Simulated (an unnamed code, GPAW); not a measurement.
**Photoemission of Si(111) with F on 25 % of the top atoms and H on the rest**

What would XPS and angle-resolved spectra of Si(111) with F on 25 % of the top atoms and H on the rest look like?

Program: the unnamed code and GPAW 26.7.0. Level of theory: DFT, PBE, plane-wave PAW, default files, scalar-relativistic, in the first sound run; inputs show where later runs differ. Results are calculated unless marked as measured.

## (1) Starting point

The cell holds 32 atoms: 1 F, 7 H and 24 Si. Cell: a = 7.679 Å, b = 7.679 Å, c = 24.144 Å, α = 90.0°, β = 90.0°, γ = 60.0°. It derives from Si. How the cell was made: terminated face; group: F; share of top atoms: 0.25; rest: H; oxygen in back bonds: 0; lower face: H. Regions: ad, 4 atoms (1 F and 3 H); L1, 4 atoms (4 Si); L2, 4 atoms (4 Si); L3, 4 atoms (4 Si); mid, 4 atoms (4 Si); rest, 12 atoms (8 Si and 4 H). Vacuum lies along c.

## (2) Relaxing the atoms

Levels and vacuum steps follow bond lengths, so the atoms are relaxed first. 12 atoms are held to stand for the bulk. A dipole correction cancels the field between unlike faces.

File input.yaml:

```yaml
crystal:
  lattice:
    - [7.6791796437, 0.0, 0.0]
    - [3.8395898218, 6.6503646517, 0.0]
    - [0.0, 0.0, 24.1437769138]
  atoms:
    - { symbol: F, position: [0.0, 0.0, 0.710070217] }
    - { symbol: H, position: [0.5, 0.0, 0.699301397] }
    - { symbol: H, position: [0.0, 0.5, 0.699301397] }
    - { symbol: H, position: [0.5, 0.5, 0.699301397] }
    - { symbol: Si, position: [0.0, 0.0, 0.642557996] }
    - { symbol: Si, position: [0.5, 0.0, 0.642557996] }
    - { symbol: Si, position: [0.0, 0.5, 0.642557996] }
    - { symbol: Si, position: [0.5, 0.5, 0.642557996] }
    - { symbol: Si, position: [0.833333333, 0.333333333, 0.610096091] }
    - { symbol: Si, position: [0.333333333, 0.333333333, 0.610096091] }
    - { symbol: Si, position: [0.833333333, 0.833333333, 0.610096091] }
    - { symbol: Si, position: [0.333333333, 0.833333333, 0.610096091] }
    - { symbol: Si, position: [0.833333333, 0.333333333, 0.512710377] }
    - { symbol: Si, position: [0.333333333, 0.333333333, 0.512710377] }
    - { symbol: Si, position: [0.833333333, 0.833333333, 0.512710377] }
    - { symbol: Si, position: [0.333333333, 0.833333333, 0.512710377] }
    - { symbol: Si, position: [0.166666667, 0.166666667, 0.480248472] }
    - { symbol: Si, position: [0.666666667, 0.166666667, 0.480248472] }
    - { symbol: Si, position: [0.166666667, 0.666666667, 0.480248472] }
    - { symbol: Si, position: [0.666666667, 0.666666667, 0.480248472] }
    - { symbol: Si, position: [0.166666667, 0.166666667, 0.382862757] }
    - { symbol: Si, position: [0.666666667, 0.166666667, 0.382862757] }
    - { symbol: Si, position: [0.166666667, 0.666666667, 0.382862757] }
    - { symbol: Si, position: [0.666666667, 0.666666667, 0.382862757] }
    - { symbol: Si, position: [0.0, 0.0, 0.350400852] }
    - { symbol: Si, position: [0.5, 0.0, 0.350400852] }
    - { symbol: Si, position: [0.0, 0.5, 0.350400852] }
    - { symbol: Si, position: [0.5, 0.5, 0.350400852] }
    - { symbol: H, position: [0.0, 0.0, 0.289929783] }
    - { symbol: H, position: [0.5, 0.0, 0.289929783] }
    - { symbol: H, position: [0.0, 0.5, 0.289929783] }
    - { symbol: H, position: [0.5, 0.5, 0.289929783] }
kpoints:
  mp_grid: { grid: [3, 3, 1] }
scf:
  occupations: { method: fermi_dirac, width: 0.02 }
  n_extra_bands: 23
hamiltonian:
  xc: pbe
  pseudopotentials: { kind: paw }
output:
  forces: true
  write_potential: true
  volumetric_format: []
efield:
  axis: 3
  dipole_correction: true
relax:
  f_tol: 0.03
  max_steps: 70
  constraints: [{ sites: [20, 21, 22, 23, 24, 25, 26, 27, 28, 29, 30, 31] }]
```

On the command line:

```
$ dft run input.yaml --threads 8 --pin off --max-ram 24576MiB --backend cpu --events-out ev --progress --plain --runs-dir out
```

Numbers of over 12 decimals in the logs are rounded to 6 here.

Log:

```text
scf.n_extra_bands = 23 over 55 filled bands (N_el = 110.0): the run solves 78 bands
Engine: dft, aarch64-unknown-linux-gnu
Pseudopotentials: kind: paw
Pseudopotential: F, paw, valence charge 7, recommended cutoff 420 eV (normal), F.paw
Pseudopotential: H, paw, valence charge 1, recommended cutoff 420 eV (normal), H.paw
Pseudopotential: Si, paw, valence charge 4, recommended cutoff 420 eV (normal), Si.paw
Functional definition: PBE
  parameter kappa = 0.804
  parameter beta = 0.066725
  exchange = pbe_x(kappa = kappa, mu = beta*pi^2/3)
  correlation = pbe_c(beta = beta)
Crystal: 32 atoms, lattice volume = 1233.007 Å³
Basis set: ecut = 420 eV, 24051 PW (Γ), exchange–correlation on 108×108×324 points (8 copies of the dense FFT grid, shifted against one another)
Bands: 78, of which v1, the nominal top of the filled ones, is band 55 counted from 1 (54 counted from 0)
Symmetry: 6 space group operations
Space group: P3m1 (ITA 156), of the structure as read, at distance tolerance 1.1e-4 Å
k-points: 3 of 9 (time reversal used)
Non-local potential: F, projectors of the file, l = 0: 2, l = 1: 2, l = 2: 1
Non-local potential: H, projectors of the file, l = 0: 2, l = 1: 1
Non-local potential: Si, projectors of the file, l = 0: 2, l = 1: 2, l = 2: 2
PAW form: soft (Blöchl's): semilocal exchange-correlation on the pseudo side does not see the compensation charge
PAW one-centre angular grid: F, 110 points (default); XC on 64 Gauss nodes
PAW one-centre angular grid: H, 110 points (default); XC on 64 Gauss nodes
PAW one-centre angular grid: Si, 110 points (default); XC on 64 Gauss nodes
Initial density: superposition of atomic densities (neutral atoms: chi_scale 0, normalization atom), corrected by the library's trained network
Initial wavefunctions: pseudopotential atomic-orbital guess
Functional: x = pbe(κ = 0.804, μ = 0.219515), c = pbe(β = 0.066725)
SCF iter   1: F=—  HF=-16178.348938 eV  |F-HF|=—  |Δ(HF+E_count)|=         —  Δρ=2.05e-3  dr2=5.28e-1  ethr=1.77e-3  p=-0.109 e·Å  D=-1.61e-2 V/Å  ΔV_dip=0.39 eV  dr2_dipole=3.14e-3  V_vac-E_F(+/−)=4.12/3.73 eV  ⟨swp⟩=8.3  Hψ=1326  notcnv=0  defer=11
efield: sawtooth ramp at fractional position 0.9500 (placed from the atoms, in the widest stretch of the axis that holds none; the zero of the levels goes with the place), width 0.1000; the density the first Hamiltonian is built on has a dipole p = -0.109 e·Å; the dipole correction subtracts the counter field D = -1.61e-2 V/Å, which shifts the + side's vacuum level by +0.39 eV against the − side's; the planar-averaged density in the ramp window peaks in size at 1.2e-5 e/Å³
preconditioner: auto → Resta (q_TF=auto, 1.824 Å⁻¹)  ε∞=2.9  [insulator: Δε(μ)=1.100 eV  Ē_g=8.033 eV  σ=0.020 eV  W_gap=1.00  n_scr=122 (ndim 8)  ℏωp=11.0 eV  f_vac=0.516  D(μ)=0.00/eV (n_scr^D=0)  ε∞_Penn≈2.9  vacuum switching on, ρ_ref=4.7e-3 e/Å³]
SCF iter   2: F=—  HF=-16178.269814 eV  |F-HF|=—  |Δ(HF+E_count)|=   7.91e-2  Δρ=9.52e-4  dr2=2.92e-2  ethr=4.80e-4  p=-0.082 e·Å  D=-1.21e-2 V/Å  ΔV_dip=0.29 eV  dr2_dipole=2.95e-3  V_vac-E_F(+/−)=4.45/4.16 eV  ⟨swp⟩=3.7  Hψ=352  notcnv=0  defer=45
SCF iter   3: F=—  HF=-16178.267147 eV  |F-HF|=—  |Δ(HF+E_count)|=   2.67e-3  Δρ=3.89e-4  dr2=3.92e-3  ethr=2.66e-5  p=-0.114 e·Å  D=-1.68e-2 V/Å  ΔV_dip=0.40 eV  dr2_dipole=2.25e-4  V_vac-E_F(+/−)=4.48/4.08 eV  ⟨swp⟩=3.3  Hψ=350  notcnv=0  defer=45
SCF iter   4: F=—  HF=-16178.268796 eV  |F-HF|=—  |Δ(HF+E_count)|=   1.65e-3  Δρ=1.81e-4  dr2=1.42e-3  ethr=3.56e-6  p=-0.107 e·Å  D=-1.57e-2 V/Å  ΔV_dip=0.38 eV  dr2_dipole=4.07e-4  V_vac-E_F(+/−)=4.50/4.12 eV  ⟨swp⟩=2.0  Hψ=375  notcnv=0  defer=45
SCF iter   5: F=—  HF=-16178.269000 eV  |F-HF|=—  |Δ(HF+E_count)|=   2.04e-4  Δρ=9.01e-5  dr2=1.27e-4  ethr=1.29e-6  p=-0.121 e·Å  D=-1.77e-2 V/Å  ΔV_dip=0.43 eV  dr2_dipole=9.70e-6  V_vac-E_F(+/−)=4.56/4.13 eV  ⟨swp⟩=2.0  Hψ=309  notcnv=0  defer=45
SCF iter   6: F=-16178.268984 eV  HF=-16178.268989 eV  |F-HF|=4.67e-6  |Δ(HF+E_count)|=   1.06e-5  Δρ=4.53e-5  dr2=1.84e-5  ethr=2.05e-8  p=-0.120 e·Å  D=-1.76e-2 V/Å  ΔV_dip=0.42 eV  dr2_dipole=1.05e-6  V_vac-E_F(+/−)=4.56/4.14 eV  ⟨swp⟩=11.0  Hψ=2153  notcnv=0
SCF 1 converged in 6 iterations: F = -16178.268984 eV  dr2 = 1.84e-5
  greatest PAW one-centre occupation: 0.932 electrons in one spin orbital (limit 2), on the F atom at site 0 (counted from 0), in its partial waves of l = 0
relax step   1: F+E_penalty+E_count = -16178.26898431 eV  Δ(F+E_penalty+E_count) = +0.000e0 eV  max|allowed force component| = 2.872e0 eV/Å  Δτ_max = 0.0000 Å  (6 SCF iters, dr2 threshold 2.25e-5 eV, accepted)
Initial density: handed on by an earlier stage of this run
Initial wavefunctions: those handed on with the density
iter 1 solved again at ethr=1.27e-4 eV; its pass at ethr=3.10e-3 eV (dr2=1.40e-1 eV) is discarded
SCF iter   1: F=—  HF=-16178.739880 eV  |F-HF|=—  |Δ(HF+E_count)|=         —  Δρ=4.13e-3  dr2=1.41e-1  ethr=1.27e-4  p=-0.120 e·Å  D=-1.76e-2 V/Å  ΔV_dip=0.42 eV  dr2_dipole=7.46e-4  V_vac-E_F(+/−)=4.54/4.11 eV  ⟨swp⟩=2.0  Hψ=749  notcnv=0  defer=45
efield: sawtooth ramp at fractional position 0.9500 (handed on by an earlier solve), width 0.1000; the density the first Hamiltonian is built on has a dipole p = -0.120 e·Å; the dipole correction subtracts the counter field D = -1.76e-2 V/Å, which shifts the + side's vacuum level by +0.42 eV against the − side's; the planar-averaged density in the ramp window peaks in size at 1.8e-6 e/Å³
preconditioner: auto → Resta (q_TF=auto, 1.824 Å⁻¹)  ε∞=2.9  [insulator: Δε(μ)=1.059 eV  Ē_g=7.985 eV  σ=0.020 eV  W_gap=1.00  n_scr=122 (ndim 8)  ℏωp=11.0 eV  f_vac=0.509  D(μ)=0.00/eV (n_scr^D=0)  ε∞_Penn≈2.9  vacuum switching on, ρ_ref=4.6e-3 e/Å³]
SCF iter   2: F=—  HF=-16178.711360 eV  |F-HF|=—  |Δ(HF+E_count)|=   2.85e-2  Δρ=1.99e-3  dr2=2.93e-2  ethr=1.27e-4  p=-0.139 e·Å  D=-2.03e-2 V/Å  ΔV_dip=0.49 eV  dr2_dipole=9.33e-7  V_vac-E_F(+/−)=4.60/4.11 eV  ⟨swp⟩=2.3  Hψ=289  notcnv=0  defer=45
SCF iter   3: F=—  HF=-16178.706724 eV  |F-HF|=—  |Δ(HF+E_count)|=   4.64e-3  Δρ=4.05e-4  dr2=2.84e-3  ethr=2.67e-5  p=-0.130 e·Å  D=-1.91e-2 V/Å  ΔV_dip=0.46 eV  dr2_dipole=6.94e-4  V_vac-E_F(+/−)=4.59/4.12 eV  ⟨swp⟩=3.0  Hψ=360  notcnv=0  defer=45
SCF iter   4: F=—  HF=-16178.706343 eV  |F-HF|=—  |Δ(HF+E_count)|=   3.80e-4  Δρ=1.12e-4  dr2=5.31e-4  ethr=2.58e-6  p=-0.145 e·Å  D=-2.13e-2 V/Å  ΔV_dip=0.51 eV  dr2_dipole=2.78e-4  V_vac-E_F(+/−)=4.62/4.10 eV  ⟨swp⟩=2.0  Hψ=423  notcnv=0  defer=45
[...]
SCF iter   3: F=—  HF=-16178.797622 eV  |F-HF|=—  |Δ(HF+E_count)|=   7.65e-4  Δρ=5.32e-5  dr2=2.33e-5  ethr=7.43e-8  p=-0.158 e·Å  D=-2.31e-2 V/Å  ΔV_dip=0.56 eV  dr2_dipole=9.89e-7  V_vac-E_F(+/−)=4.68/4.12 eV  ⟨swp⟩=2.0  Hψ=341  notcnv=0  defer=45
SCF iter   4: F=—  HF=-16178.797616 eV  |F-HF|=—  |Δ(HF+E_count)|=   5.55e-6  Δρ=9.25e-6  dr2=8.74e-7  ethr=2.12e-8  p=-0.158 e·Å  D=-2.32e-2 V/Å  ΔV_dip=0.56 eV  dr2_dipole=8.36e-8  V_vac-E_F(+/−)=4.68/4.12 eV  ⟨swp⟩=2.0  Hψ=354  notcnv=0  defer=45
SCF iter   5: F=—  HF=-16178.797616 eV  |F-HF|=—  |Δ(HF+E_count)|=   1.22e-7  Δρ=3.28e-6  dr2=4.54e-7  ethr=7.95e-10  p=-0.158 e·Å  D=-2.32e-2 V/Å  ΔV_dip=0.56 eV  dr2_dipole=1.93e-7  V_vac-E_F(+/−)=4.68/4.12 eV  ⟨swp⟩=2.0  Hψ=354  notcnv=0  defer=45
SCF iter   6: F=-16178.797616 eV  HF=-16178.797616 eV  |F-HF|=3.47e-9  |Δ(HF+E_count)|=   5.49e-8  Δρ=1.11e-6  dr2=1.82e-8  ethr=9.09e-11  p=-0.158 e·Å  D=-2.32e-2 V/Å  ΔV_dip=0.56 eV  dr2_dipole=2.42e-9  V_vac-E_F(+/−)=4.68/4.12 eV  ⟨swp⟩=8.0  Hψ=1683  notcnv=0
SCF 5 converged in 6 iterations: F = -16178.797616 eV  dr2 = 1.82e-8
relax step   5: F+E_penalty+E_count = -16178.79761611 eV  Δ(F+E_penalty+E_count) = -4.404e-4 eV  max|allowed force component| = 2.074e-3 eV/Å  Δτ_max = 0.0071 Å  (6 SCF iters, accepted)
NSCF: frozen V_eff on 3 k-points
the band table was solved once a step of the walk had ended and its energy, with any forces and stress, was formed, with the checks that follow a solve (1598 applications of the Hamiltonian). They found nothing against the state; the energy, forces and stress were not computed again (output.eigenvalues in the input reference)
WARN: The output density's exchange-correlation potential varies sharply where the density is thin. Do not read a vacuum level from v_tot or v_xc, or from such a field of the output density. On a cell that repeats whose density bears no net charge and no dipole along the vacuum's axis use v_es (v_loc + v_h of the components); under efield.dipole_correction with no amplitude use v_es + v_field, which holds any externa [...]
SCF converged after 6 iterations
Free energy (F): -16178.797616 eV
Harris-Foulkes:  -16178.797616 eV  (|F-HF|=3.47e-9)
Internal energy: -16178.797616 eV  (E = F + TS)
E sigma→0 (E₀):  -16178.797616 eV
Fermi energy:    0.089925 eV
Dipole field:    D = -0.023171 V/Å  (p = -0.157889 e·Å, saw-weighted, corrected)
Work function:   Φ+ = 4.6763 eV   Φ− = 4.1168 eV
Levels:          The Fermi level and band energies are counted from a zero that moves with the ramp; work functions are not
--- Per-component energies (eV) ---
  E_band       = -637.168928
  E_kinetic    = 1270.555617
  E_local      = -28895.977813  (includes V_loc(G=0)·N_el)
  E_nonlocal   = 707.919967
  E_hartree    = 13856.396998
  E_xc         = -1464.832592
  E_vxc        = -1301.702798  (∫ρ·V_xc dr)
  E_paw        = -12512.372160  (= ΣΔE_a)
  E_vpaw       = -131.301952  (= ΣTr[D̂ρ^β])
  E_aug_tail   = -0.006504  (compensation charges beyond the density's cutoff)
  E_efield     = 0.001829  (sawtooth field / dipole correction)
  E_vefield    = 0.550359  (∫n·V_field dr)
  E_ewald      = 10859.517041
  E_smearing   = -0.000000  (= −TS)
  E_closure    = -0.000000  (closes the sum)
  Σ components = -16178.797616   (vs F -16178.797616, Δ=0.00e0)
--- Forces (eV/Å), atoms counted from 1 ---
  atom   1  F     -0.00000000    -0.00000000     0.00207379
  atom   2  H     -0.00000000     0.00091743    -0.00116639
  atom   3  H      0.00079452    -0.00045871    -0.00116639
  atom   4  H     -0.00079452    -0.00045871    -0.00116639
  atom   5  Si    -0.00000000    -0.00000000    -0.00130635
  atom   6  Si    -0.00000000     0.00047539    -0.00033913
  atom   7  Si     0.00041170    -0.00023769    -0.00033913
  atom   8  Si    -0.00041170    -0.00023769    -0.00033913
  atom   9  Si     0.00000000    -0.00038738     0.00083783
  atom  10  Si     0.00000000     0.00000000     0.00126265
  atom  11  Si     0.00033548     0.00019369     0.00083783
  atom  12  Si    -0.00033548     0.00019369     0.00083783
  atom  13  Si    -0.00000000     0.00027390     0.00051503
  atom  14  Si    -0.00000000    -0.00000000    -0.00112384
  atom  15  Si    -0.00023720    -0.00013695     0.00051503
  atom  16  Si     0.00023720    -0.00013695     0.00051503
  atom  17  Si    -0.00044258    -0.00025552     0.00006093
  atom  18  Si     0.00044258    -0.00025552     0.00006093
  atom  19  Si    -0.00000000     0.00051104     0.00006093
  atom  20  Si     0.00000000     0.00000000     0.00004752
  atom  21  Si     0.00098135     0.00056658    -0.07348730
  atom  22  Si    -0.00098135     0.00056658    -0.07348730
  atom  23  Si     0.00000000    -0.00113317    -0.07348730
  atom  24  Si    -0.00000000    -0.00000000    -0.07687378
  atom  25  Si     0.00000000     0.00000000     0.85435808
  atom  26  Si     0.00000000    -0.00209901     0.84923642
  atom  27  Si    -0.00181779     0.00104950     0.84923642
  atom  28  Si     0.00181779     0.00104950     0.84923642
  atom  29  H     -0.00000000     0.00000000    -0.77602235
  atom  30  H     -0.00000000    -0.00000483    -0.77648556
  atom  31  H     -0.00000418     0.00000242    -0.77648556
  atom  32  H      0.00000418     0.00000242    -0.77648556
  max |Σ_I F_I| component: 6.88e-5 eV/Å
--- Band table (eV) ---
  k-point 0: bands = [... 51 lower, -0.8899, -0.8899, -0.4546, -0.4546, 0.6271, 0.6602, 0.6602, 1.0677, ... 19 higher]
  k-point 1: bands = [... 51 lower, -1.7334, -1.4906, -1.3792, -0.8512, 0.7839, 1.3618, 1.4763, 1.5983, ... 19 higher]
  k-point 2: bands = [... 51 lower, -2.2157, -1.7670, -1.6245, -1.5966, 1.6799, 2.0553, 2.1091, 2.1331, ... 19 higher]
--- Relaxed structure (5 steps of the walk, 5 accepted, 0 SCFs on fresh bases) ---
  F+E_penalty+E_count = -16178.79761611 eV   max|allowed force component| = 2.074e-3 eV/Å
  atoms:
    - { symbol: F, position: [0, 0, 0.710387] }
    - { symbol: H, position: [0.500338, -0.000675915, 0.706141] }
    - { symbol: H, position: [-0.000675915, 0.500338, 0.706141] }
    - { symbol: H, position: [0.500338, 0.500338, 0.706141] }
    - { symbol: Si, position: [0, 0, 0.642601] }
    - { symbol: Si, position: [0.499845, 0.000310845, 0.643923] }
    - { symbol: Si, position: [0.000310845, 0.499845, 0.643923] }
    - { symbol: Si, position: [0.499845, 0.499845, 0.643923] }
    - { symbol: Si, position: [0.832677, 0.334647, 0.611607] }
    - { symbol: Si, position: [0.333333, 0.333333, 0.611785] }
    - { symbol: Si, position: [0.832677, 0.832677, 0.611607] }
    - { symbol: Si, position: [0.334647, 0.832677, 0.611607] }
    - { symbol: Si, position: [0.833505, 0.332989, 0.513678] }
    - { symbol: Si, position: [0.333333, 0.333333, 0.513955] }
    - { symbol: Si, position: [0.833505, 0.833505, 0.513678] }
    - { symbol: Si, position: [0.332989, 0.833505, 0.513678] }
    - { symbol: Si, position: [0.166792, 0.166792, 0.480645] }
    - { symbol: Si, position: [0.666416, 0.166792, 0.480645] }
    - { symbol: Si, position: [0.166792, 0.666416, 0.480645] }
    - { symbol: Si, position: [0.666667, 0.666667, 0.480639] }
    - { symbol: Si, position: [0.166667, 0.166667, 0.382862757] }
    - { symbol: Si, position: [0.666667, 0.166667, 0.382862757] }
    - { symbol: Si, position: [0.166667, 0.666667, 0.382862757] }
    - { symbol: Si, position: [0.666667, 0.666667, 0.382862757] }
    - { symbol: Si, position: [0.0, 0.0, 0.350400852] }
    - { symbol: Si, position: [0.500000, 0.0, 0.350400852] }
    - { symbol: Si, position: [-2.7755575615628914e-17, 0.500000, 0.350400852] }
    - { symbol: Si, position: [0.500000, 0.500000, 0.350400852] }
    - { symbol: H, position: [0.0, 0.0, 0.289929783] }
    - { symbol: H, position: [0.500000, 0.0, 0.289929783] }
    - { symbol: H, position: [-2.7755575615628914e-17, 0.500000, 0.289929783] }
    - { symbol: H, position: [0.500000, 0.500000, 0.289929783] }
```

Wall time 22 s (8 threads of Arm Neoverse V1, shared host); peak memory 1.7 GiB; 2.7 min of CPU time.

The steps of the relaxation:

```
step  energy less that of the first step (eV)  largest force component (eV/Å)
   1                                   0.0000                          2.8717
   2                                  -0.4373                          1.0985
   3                                  -0.5269                          0.0994
   4                                  -0.5282                          0.0310
   5                                  -0.5286                          0.0021
```

The run keeps the 6 symmetry operations that it works with, so distortions that break them were not tested.

The atoms that moved most (Å):

```
atom      dx      dy     dz  length
  H3  -0.004   0.002  0.165   0.165
  H2   0.000  -0.004  0.165   0.165
  H4   0.004   0.002  0.165   0.165
Si10   0.000   0.000  0.041   0.041
 Si9   0.000   0.009  0.036   0.038
Si12   0.008  -0.004  0.036   0.038
Si11  -0.008  -0.004  0.036   0.038
 Si8  -0.002  -0.001  0.033   0.033
```

Numbers from this step:

```yaml
free_energy: -16178.7976 eV
fermi_energy: 0.08993 eV
symmetry_operations: 6
gap_on_the_k_mesh: 1.082 eV
ionisation_potential_upper_face: 5.221 eV
upper_vacuum_level_less_the_lowest_empty_level_kohn_sham_affinity: 4.139 eV
ionisation_potential_lower_face: 4.661 eV
```

The relaxation ends 17 meV an atom lower, with a largest force component of 0.0021 eV/Å on the free atoms.

(Continued in part 2 of 4.)

[Logs are printed without paths, hosts, clocks, repeated set-up lines and the standing remarks that a program may print on its own settings, such as how far it seeks lower states.]

[Hosts, paths, dates, database ids (printed as entryN), source tags and the programs' standing remarks are cut or masked in the printed files.]

[Maps of the electrostatic potential energy from the unnamed code leave out the sawtooth potential of an applied field or a dipole correction, so their vacuum need not be flat; work functions include it.]
